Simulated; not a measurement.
# The perfect armchair BP nanoribbon (N = 6, H edges)

Wanted: the relaxed geometry and the bands of the armchair BP nanoribbon (N = 6, H edges).

Program: an electronic-structure code. Level of theory: DFT PBE, plane waves, PAW; relaxation of a wire's period, in the first sound run; inputs show where later runs differ. Results are calculated unless marked as measured.

## Step 1: The starting structure

The cell holds 16 atoms: 6 B, 6 P and 4 H. Its edges and angles: a = 17.444 Å, b = 7.000 Å, c = 5.580 Å, α = 90.0°, β = 90.0°, γ = 90.0°. Vacuum lies along a and b. The structure's axis is c.

## Step 2: Relaxation of atoms and period

Band widths follow the bond lengths, so the wire is relaxed first. The atoms and the third cell vector are free; the box across stays fixed as vacuum. A Fermi-Dirac smearing is set since the result may be a metal. The pressure printed is a third of the stress's trace over the whole box, vacuum included; only the stress along the axis is relaxed.

input.yaml reads:

```yaml
crystal:
  lattice:
    - [17.444, 0.0, 0.0]
    - [0.0, 7.0, 0.0]
    - [0.0, 0.0, 5.58]
  atoms:
    - { symbol: B, position: [0.26915358, 0.5, 0.0] }
    - { symbol: B, position: [0.453836824, 0.5, 0.0] }
    - { symbol: B, position: [0.638520068, 0.5, 0.0] }
    - { symbol: P, position: [0.26915358, 0.5, 0.333333333] }
    - { symbol: P, position: [0.453836824, 0.5, 0.333333333] }
    - { symbol: P, position: [0.638520068, 0.5, 0.333333333] }
    - { symbol: H, position: [0.787954628, 0.5, 0.396953405] }
    - { symbol: H, position: [0.200642055, 0.5, 0.456989247] }
    - { symbol: B, position: [0.361495202, 0.5, 0.5] }
    - { symbol: B, position: [0.546178446, 0.5, 0.5] }
    - { symbol: B, position: [0.73086169, 0.5, 0.5] }
    - { symbol: P, position: [0.361495202, 0.5, 0.833333333] }
    - { symbol: P, position: [0.546178446, 0.5, 0.833333333] }
    - { symbol: P, position: [0.73086169, 0.5, 0.833333333] }
    - { symbol: H, position: [0.212060642, 0.5, 0.896953405] }
    - { symbol: H, position: [0.799373215, 0.5, 0.956989247] }
kpoints:
  mp_grid: { grid: [1, 1, 15] }
scf:
  occupations: { method: fermi_dirac, width: 0.05 }
hamiltonian:
  xc: pbe
relax:
  cell: { fix: [a, b, alpha, beta, gamma] }
  max_steps: 45
  f_tol: 0.03
```

Started as:

```
> dft run input.yaml --threads 4 --pin off --max-ram 16384MiB --backend cpu --events-out ev --progress --plain --runs-dir out
```

Numbers of over 12 decimals in the logs are rounded to 6 here.

The log of the run:

```text
Engine: dft, x86_64-unknown-linux-gnu
Pseudopotentials: kind: paw
Pseudopotential: B, paw, valence charge 3, recommended cutoff 420 eV (normal), B.paw
Pseudopotential: P, paw, valence charge 5, recommended cutoff 420 eV (normal), P.paw
Pseudopotential: H, paw, valence charge 1, recommended cutoff 420 eV (normal), H.paw
Functional definition: PBE
  parameter kappa = 0.804
  parameter beta = 0.066725
  exchange = pbe_x(kappa = kappa, mu = beta*pi^2/3)
  correlation = pbe_c(beta = beta)
Crystal: 16 atoms, lattice volume = 681.363 Å³
Basis set: ecut = 420 eV, 13347 PW (Γ), exchange–correlation on 240×96×80 points (8 copies of the dense FFT grid, shifted against one another)
Bands: 42, of which v1, the nominal top of the filled ones, is band 26 counted from 1 (25 counted from 0)
Symmetry: 4 space group operations
Space group: Pmc21 (ITA 26), of the structure as read, at distance tolerance 8.8e-5 Å
k-points: 8 of 15 (time reversal used)
Non-local potential: B, projectors of the file, l = 0: 2, l = 1: 2, l = 2: 1
Non-local potential: P, projectors of the file, l = 0: 2, l = 1: 2, l = 2: 2
Non-local potential: H, projectors of the file, l = 0: 2, l = 1: 1
PAW form: soft (Blöchl's): semilocal exchange-correlation on the pseudo side does not see the compensation charge
PAW one-centre angular grid: B, 110 points (default); XC on 64 Gauss nodes
PAW one-centre angular grid: P, 110 points (default); XC on 64 Gauss nodes
PAW one-centre angular grid: H, 110 points (default); XC on 64 Gauss nodes
Initial density: superposition of atomic densities (neutral atoms: chi_scale 0, normalization atom), corrected by the library's trained network
Initial wavefunctions: pseudopotential atomic-orbital guess
Functional: x = pbe(κ = 0.804, μ = 0.219515), c = pbe(β = 0.066725)
SCF iter   1: F=—  HF=-5532.526488 eV  |F-HF|=—  |Δ(HF+E_count)|=         —  Δρ=1.58e-3  dr2=4.32e-2  ethr=1.77e-3  ⟨swp⟩=8.2  Hψ=2067  notcnv=0  defer=33
preconditioner: auto → Resta (q_TF=auto, 1.777 Å⁻¹)  ε∞=2.1  [insulator: Δε(μ)=1.179 eV  Ē_g=9.802 eV  σ=0.050 eV  W_gap=1.00  n_scr=60 (ndim 8)  ℏωp=10.3 eV  f_vac=0.569  D(μ)=0.00/eV (n_scr^D=0)  ε∞_Penn≈2.1  vacuum switching on, ρ_ref=7.0e-3 e/Å³]
SCF iter   2: F=—  HF=-5532.536737 eV  |F-HF|=—  |Δ(HF+E_count)|=   1.02e-2  Δρ=7.88e-4  dr2=1.15e-2  ethr=8.32e-5  ⟨swp⟩=3.2  Hψ=627  notcnv=0  defer=56
SCF iter   3: F=—  HF=-5532.539394 eV  |F-HF|=—  |Δ(HF+E_count)|=   2.66e-3  Δρ=4.28e-4  dr2=4.40e-3  ethr=2.20e-5  ⟨swp⟩=2.0  Hψ=442  notcnv=0  defer=56
SCF iter   4: F=—  HF=-5532.540849 eV  |F-HF|=—  |Δ(HF+E_count)|=   1.45e-3  Δρ=1.22e-4  dr2=2.48e-4  ethr=8.46e-6  ⟨swp⟩=2.6  Hψ=451  notcnv=0  defer=56
SCF iter   5: F=—  HF=-5532.540905 eV  |F-HF|=—  |Δ(HF+E_count)|=   5.62e-5  Δρ=5.52e-5  dr2=2.66e-5  ethr=4.77e-7  ⟨swp⟩=3.0  Hψ=554  notcnv=0  defer=56
SCF iter   6: F=—  HF=-5532.540883 eV  |F-HF|=—  |Δ(HF+E_count)|=   2.22e-5  Δρ=1.67e-5  dr2=3.74e-6  ethr=5.11e-8  ⟨swp⟩=2.1  Hψ=554  notcnv=0  defer=56
SCF iter   7: F=—  HF=-5532.540886 eV  |F-HF|=—  |Δ(HF+E_count)|=   3.59e-6  Δρ=5.54e-6  dr2=2.37e-7  ethr=7.20e-9  ⟨swp⟩=2.0  Hψ=438  notcnv=0  defer=56
SCF iter   8: F=-5532.540887 eV  HF=-5532.540887 eV  |F-HF|=6.39e-8  |Δ(HF+E_count)|=   8.74e-7  Δρ=1.84e-6  dr2=2.69e-8  ethr=1.92e-10  ⟨swp⟩=5.0  Hψ=1124  notcnv=0
SCF 1 converged in 8 iterations: F = -5532.540887 eV  dr2 = 2.69e-8
  greatest PAW one-centre occupation: 0.775 electrons in one spin orbital (limit 2), on the P atom at site 11 (counted from 0), in its partial waves of l = 0
relax step   1: F+E_penalty+E_count = -5532.54088730 eV  Δ(F+E_penalty+E_count) = +0.000e0 eV  max|allowed force component| = 1.344e0 eV/Å  Δτ_max = 0.0000 Å  P = +0.004 GPa  Ω = 681.363 Å³  fix = [a, b, alpha, beta, gamma]  reactions: a +0.038, b +0.303 GPa  (8 SCF iters, dr2 threshold 1.00e-7 eV, accepted)
Crystal: 16 atoms, lattice volume = 683.598 Å³
Basis set: ecut = 420 eV, 13399 PW (Γ), exchange–correlation on 240×96×80 points (8 copies of the dense FFT grid, shifted against one another)
Initial density: handed on by an earlier stage of this run
Initial wavefunctions: those handed on with the density
iter 1 solved again at ethr=1.01e-4 eV; its pass at ethr=3.10e-3 eV (dr2=5.26e-2 eV) is discarded
SCF iter   1: F=—  HF=-5532.711878 eV  |F-HF|=—  |Δ(HF+E_count)|=         —  Δρ=3.81e-3  dr2=5.28e-2  ethr=1.01e-4  ⟨swp⟩=5.0  Hψ=1862  notcnv=0
preconditioner: auto → Resta (q_TF=auto, 1.776 Å⁻¹)  ε∞=2.1  [insulator: Δε(μ)=1.163 eV  Ē_g=9.826 eV  σ=0.050 eV  W_gap=1.00  n_scr=60 (ndim 8)  ℏωp=10.2 eV  f_vac=0.568  D(μ)=0.00/eV (n_scr^D=0)  ε∞_Penn≈2.1  vacuum switching on, ρ_ref=7.0e-3 e/Å³]
SCF iter   2: F=—  HF=-5532.703321 eV  |F-HF|=—  |Δ(HF+E_count)|=   8.56e-3  Δρ=1.80e-3  dr2=1.12e-2  ethr=1.01e-4  ⟨swp⟩=2.0  Hψ=394  notcnv=0
SCF iter   3: F=—  HF=-5532.702134 eV  |F-HF|=—  |Δ(HF+E_count)|=   1.19e-3  Δρ=2.92e-4  dr2=1.14e-3  ethr=2.15e-5  ⟨swp⟩=3.1  Hψ=569  notcnv=0
SCF iter   4: F=—  HF=-5532.701838 eV  |F-HF|=—  |Δ(HF+E_count)|=   2.97e-4  Δρ=8.73e-5  dr2=5.63e-5  ethr=2.20e-6  ⟨swp⟩=2.1  Hψ=501  notcnv=0
SCF iter   5: F=—  HF=-5532.701846 eV  |F-HF|=—  |Δ(HF+E_count)|=   8.58e-6  Δρ=2.83e-5  dr2=2.64e-5  ethr=1.08e-7  ⟨swp⟩=2.6  Hψ=571  notcnv=0
SCF iter   6: F=—  HF=-5532.701843 eV  |F-HF|=—  |Δ(HF+E_count)|=   3.51e-6  Δρ=1.09e-5  dr2=2.08e-6  ethr=5.07e-8  ⟨swp⟩=2.0  Hψ=399  notcnv=0
SCF iter   7: F=-5532.701843 eV  HF=-5532.701843 eV  |F-HF|=4.99e-8  |Δ(HF+E_count)|=   1.99e-8  Δρ=4.13e-6  dr2=1.10e-7  ethr=3.08e-9  ⟨swp⟩=5.0  Hψ=1059  notcnv=0
SCF 2 converged in 7 iterations: F = -5532.701843 eV  dr2 = 1.10e-7
  greatest PAW one-centre occupation: 0.775 electrons in one spin orbital (limit 2), on the P atom at site 4 (counted from 0), in its partial waves of l = 0
relax step   2: F+E_penalty+E_count = -5532.70184267 eV  Δ(F+E_penalty+E_count) = -1.610e-1 eV  max|allowed force component| = 5.260e-1 eV/Å  Δτ_max = 0.0729 Å  P = -0.001 GPa  Ω = 683.598 Å³  energy of the carried Pulay correction = -5.165e-4 eV  fix = [a, b, alpha, beta, gamma]  reactions: a +0.059, b +0.297 GPa  (7 SCF iters, dr2 threshold 1.60e-6 eV, accepted)
Crystal: 16 atoms, lattice volume = 682.554 Å³
Basis set: ecut = 420 eV, 13383 PW (Γ), exchange–correlation on 240×96×80 points (8 copies of the dense FFT grid, shifted against one another)
iter 1 solved again at ethr=2.22e-5 eV; its pass at ethr=3.10e-3 eV (dr2=1.15e-2 eV) is discarded
SCF iter   1: F=—  HF=-5532.728379 eV  |F-HF|=—  |Δ(HF+E_count)|=         —  Δρ=1.58e-3  dr2=1.35e-2  ethr=2.22e-5  ⟨swp⟩=4.5  Hψ=1669  notcnv=0  defer=1
preconditioner: auto → Resta (q_TF=auto, 1.776 Å⁻¹)  ε∞=2.1  [insulator: Δε(μ)=1.151 eV  Ē_g=9.843 eV  σ=0.050 eV  W_gap=1.00  n_scr=60 (ndim 8)  ℏωp=10.2 eV  f_vac=0.567  D(μ)=0.00/eV (n_scr^D=0)  ε∞_Penn≈2.1  vacuum switching on, ρ_ref=7.0e-3 e/Å³]
SCF iter   2: F=—  HF=-5532.725232 eV  |F-HF|=—  |Δ(HF+E_count)|=   3.15e-3  Δρ=6.58e-4  dr2=1.59e-3  ethr=2.22e-5  ⟨swp⟩=3.1  Hψ=560  notcnv=0
SCF iter   3: F=—  HF=-5532.724938 eV  |F-HF|=—  |Δ(HF+E_count)|=   2.94e-4  Δρ=2.04e-4  dr2=2.16e-4  ethr=3.06e-6  ⟨swp⟩=2.6  Hψ=495  notcnv=0
SCF iter   4: F=—  HF=-5532.724926 eV  |F-HF|=—  |Δ(HF+E_count)|=   1.19e-5  Δρ=5.27e-5  dr2=5.96e-5  ethr=4.16e-7  ⟨swp⟩=2.8  Hψ=543  notcnv=0
SCF iter   5: F=—  HF=-5532.724918 eV  |F-HF|=—  |Δ(HF+E_count)|=   8.13e-6  Δρ=1.97e-5  dr2=4.74e-6  ethr=1.15e-7  ⟨swp⟩=2.0  Hψ=394  notcnv=0
SCF iter   6: F=-5532.724918 eV  HF=-5532.724918 eV  |F-HF|=7.79e-8  |Δ(HF+E_count)|=   1.43e-7  Δρ=6.75e-6  dr2=3.13e-7  ethr=3.08e-9  ⟨swp⟩=5.2  Hψ=1112  notcnv=0
SCF 3 converged in 6 iterations: F = -5532.724918 eV  dr2 = 3.13e-7
  greatest PAW one-centre occupation: 0.775 electrons in one spin orbital (limit 2), on the P atom at site 12 (counted from 0), in its partial waves of l = 0
relax step   3: F+E_penalty+E_count = -5532.72491808 eV  Δ(F+E_penalty+E_count) = -2.308e-2 eV  max|allowed force component| = 3.832e-2 eV/Å  Δτ_max = 0.0259 Å  P = +0.091 GPa  Ω = 682.554 Å³  energy of the carried Pulay correction = -2.754e-4 eV  fix = [a, b, alpha, beta, gamma]  reactions: a -0.019, b +0.295 GPa  (6 SCF iters, dr2 threshold 1.60e-6 eV, accepted)
[...]
relax step   4: F+E_penalty+E_count = -5532.72512424 eV  Δ(F+E_penalty+E_count) = -2.062e-4 eV  max|allowed force component| = 5.549e-3 eV/Å  Δτ_max = 0.0022 Å  P = +0.101 GPa  Ω = 682.577 Å³  energy of the carried Pulay correction = -2.808e-4 eV  fix = [a, b, alpha, beta, gamma]  reactions: a +0.004, b +0.295 GPa  (5 SCF iters, dr2 threshold 9.18e-8 eV, accepted)
Initial wavefunctions: pseudopotential atomic-orbital guess (no wavefunctions were taken with the density)
iter 1 solved again at ethr=6.45e-7 eV; its pass at ethr=3.10e-3 eV (dr2=3.35e-4 eV) is discarded
SCF iter   1: F=—  HF=-5532.725247 eV  |F-HF|=—  |Δ(HF+E_count)|=         —  Δρ=1.33e-5  dr2=5.53e-8  ethr=6.45e-7  ⟨swp⟩=5.6  Hψ=3196  notcnv=0
eigensolver tolerance schedule: the retry pair's looser diagonalisation over-reported the residual by 6065.18 of it (diagonalisation noise at an unbounded share of the residual, at the tolerance the schedule requests for it); recorded, not acted on — ethr = c·dr2/N_el stays at c = 1.0e-1
preconditioner: auto → Resta (q_TF=auto, 1.776 Å⁻¹)  ε∞=2.1  [insulator: Δε(μ)=1.165 eV  Ē_g=9.842 eV  σ=0.050 eV  W_gap=1.00  n_scr=60 (ndim 8)  ℏωp=10.2 eV  f_vac=0.567  D(μ)=0.00/eV (n_scr^D=0)  ε∞_Penn≈2.1  vacuum switching on, ρ_ref=7.0e-3 e/Å³]
SCF iter   2: F=—  HF=-5532.725335 eV  |F-HF|=—  |Δ(HF+E_count)|=   8.89e-5  Δρ=6.68e-6  dr2=1.61e-8  ethr=1.06e-10  ⟨swp⟩=4.4  Hψ=860  notcnv=0
SCF iter   3: F=—  HF=-5532.725401 eV  |F-HF|=—  |Δ(HF+E_count)|=   6.51e-5  Δρ=3.03e-6  dr2=5.24e-9  ethr=3.09e-11  ⟨swp⟩=2.2  Hψ=546  notcnv=0
SCF iter   4: F=—  HF=-5532.725422 eV  |F-HF|=—  |Δ(HF+E_count)|=   2.18e-5  Δρ=1.75e-7  dr2=7.77e-10  ethr=1.01e-11  ⟨swp⟩=3.0  Hψ=604  notcnv=0
SCF iter   5: F=-5532.725422 eV  HF=-5532.725422 eV  |F-HF|=5.78e-8  |Δ(HF+E_count)|=   1.33e-8  Δρ=8.00e-8  dr2=6.70e-11  ethr=1.00e-12  ⟨swp⟩=4.0  Hψ=1371  notcnv=0
SCF 5 converged in 5 iterations: F = -5532.725422 eV  dr2 = 6.70e-11
relax step   5: F+E_penalty+E_count = -5532.72542243 eV  Δ(F+E_penalty+E_count) = -2.982e-4 eV  max|allowed force component| = 5.577e-3 eV/Å  Δτ_max = 0.0000 Å  P = +0.100 GPa  Ω = 682.577 Å³  fix = [a, b, alpha, beta, gamma]  reactions: a +0.003, b +0.293 GPa  stress off target by 4.89e-3 GPa on what of the cell is left free  SCF on the basis re-selected at this cell (its energy is not comparable with the rows above)  (5 SCF iters)
basis re-selected at this cell: Δ(F+E_penalty+E_count) = -2.982e-4 eV, ΔP = -0.000 GPa vs the last step (what re-selecting the basis moved, of the pressure what is left beyond the Pulay correction that the steps carried, after the strain that the cell walked since its last selection, with what the two solves' SCF thresholds leave and, on support functions, any second-order correction that the steps lacked; it is no m [...]
SCF converged after 5 iterations
Free energy (F): -5532.725422 eV
Harris-Foulkes:  -5532.725422 eV  (|F-HF|=5.78e-8)
Internal energy: -5532.725421 eV  (E = F + TS)
E sigma→0 (E₀):  -5532.725422 eV
Entropy (-TS):   -0.000002 eV (-0.000 meV/atom)
Fermi energy:    -1.403561 eV
--- Per-component energies (eV) ---
  E_band       = -405.438638
  E_kinetic    = 763.237684
  E_local      = -5808.435013  (includes V_loc(G=0)·N_el)
  E_nonlocal   = 282.704304
  E_hartree    = 2526.683265
  E_xc         = -592.463995
  E_vxc        = -631.604945  (∫ρ·V_xc dr)
  E_paw        = -3890.798053  (= ΣΔE_a)
  E_vpaw       = -64.702484  (= ΣTr[D̂ρ^β])
  E_aug_tail   = -0.005034  (compensation charges beyond the density's cutoff)
  E_ewald      = 1186.351422
  E_smearing   = -0.000002  (= −TS)
  E_closure    = -0.000000  (closes the sum)
  Σ components = -5532.725422   (vs F -5532.725422, Δ=0.00e0)
--- Forces (eV/Å), atoms counted from 1 ---
  atom   1  B      0.00110720    -0.00000000    -0.00474574
  atom   2  B     -0.00557738     0.00000000    -0.00042623
  atom   3  B     -0.00230456     0.00000000    -0.00350799
  atom   4  P     -0.00410589     0.00000000     0.00243061
  atom   5  P      0.00112176    -0.00000000     0.00186293
  atom   6  P      0.00056471    -0.00000000     0.00154551
  atom   7  H      0.00179075    -0.00000000     0.00265339
  atom   8  H      0.00232344    -0.00000000     0.00018434
  atom   9  B      0.00230456    -0.00000000    -0.00350799
  atom  10  B      0.00557738    -0.00000000    -0.00042623
  atom  11  B     -0.00110720     0.00000000    -0.00474574
  atom  12  P     -0.00056471     0.00000000     0.00154551
  atom  13  P     -0.00112176     0.00000000     0.00186293
  atom  14  P      0.00410589    -0.00000000     0.00243061
  atom  15  H     -0.00179075     0.00000000     0.00265339
  atom  16  H     -0.00232344     0.00000000     0.00018434
  max |Σ_I F_I| component: 6.33e-6 eV/Å
--- Stress (GPa, compression-positive) ---
        0.003279      -0.000000       0.000000
       -0.000000       0.292619       0.000000
        0.000000       0.000000       0.004891
  P = ⅓ Tr σ = 0.1003 GPa (1.003 kbar)
--- Relaxed structure (4 steps of the walk, 4 accepted, 1 SCFs on fresh bases) ---
  F+E_penalty+E_count = -5532.72542243 eV   max|allowed force component| = 5.577e-3 eV/Å   (the final SCF, on the basis selected at the relaxed cell)
  cell:  # Å, volume = 682.5773 Å³
    - [17.444, 0, 0]
    - [0, 7.0, 0]
    - [0, 0, 5.589947]
  atoms:
    - { symbol: B, position: [0.269502, 0.500000, 0.000484115] }
    - { symbol: B, position: [0.453644, 0.500000, 0.00239825] }
    - { symbol: B, position: [0.637597, 0.500000, 0.00320373] }
    - { symbol: P, position: [0.273717, 0.500000, 0.324901] }
    - { symbol: P, position: [0.454076, 0.500000, 0.335081] }
    - { symbol: P, position: [0.638451, 0.500000, 0.337023] }
    - { symbol: H, position: [0.790738, 0.500000, 0.398491] }
    - { symbol: H, position: [0.203967, 0.500000, 0.452360] }
    - { symbol: B, position: [0.362418, 0.500000, 0.503204] }
    - { symbol: B, position: [0.546372, 0.500000, 0.502398] }
    - { symbol: B, position: [0.730513, 0.500000, 0.500484] }
    - { symbol: P, position: [0.361565, 0.500000, 0.837023] }
    - { symbol: P, position: [0.545939, 0.500000, 0.835081] }
    - { symbol: P, position: [0.726298, 0.500000, 0.824901] }
    - { symbol: H, position: [0.209278, 0.500000, 0.898491] }
    - { symbol: H, position: [0.796048, 0.500000, 0.952360] }
```

Wall time 18 s (4 threads of Intel Xeon Platinum 8488C (Sapphire Rapids), shared host); peak memory 1.1 GiB.

The steps of the relaxation:

```csv
step,energy less that of the first step (eV),largest force component (eV/Å),pressure (GPa),volume (Å³)
1,0.0000,1.3444,0.00,681.36
2,-0.1610,0.5260,0.00,683.60
3,-0.1840,0.0383,0.09,682.55
4,-0.1842,0.0055,0.10,682.58
5*,-0.1845,0.0056,0.10,682.58
```

Relaxation steps marked * repeat the geometry before them on a plane-wave basis chosen anew for their cell, so energy and pressure can jump there.

Forces are held to the 4 operations that the run works with; a distortion that breaks them can't arise in this run.

```csv
cell as run,before,after,change
c (Å),5.580,5.590,+0.2 %
```

The atoms that moved most (Å, along periodic axes as changes of fractional coordinates times the final cell, across vacuum about the mean position):

```
atom      dx     dy      dz  length
  P4   0.080  0.000  -0.047   0.093
 P14  -0.080  0.000  -0.047   0.093
  H8   0.058  0.000  -0.026   0.064
 H16  -0.058  0.000  -0.026   0.064
  H7   0.049  0.000   0.009   0.049
 H15  -0.049  0.000   0.009   0.049
  B3  -0.016  0.000   0.018   0.024
  B9   0.016  0.000   0.018   0.024
```

This step gave:

```yaml
cell_length_along_the_wire: 5.590 Å
```

The cell's length comes to 5.590 Å with spin left out.

(Continued in part 2 of 3.)

[Logs are printed without paths, hosts, clocks, repeated set-up lines and the standing remarks that a program may print on its own settings, such as how far it seeks lower states.]

[Hosts, paths, dates, database ids (printed as entryN), source tags and the programs' standing remarks are cut or masked in the printed files.]
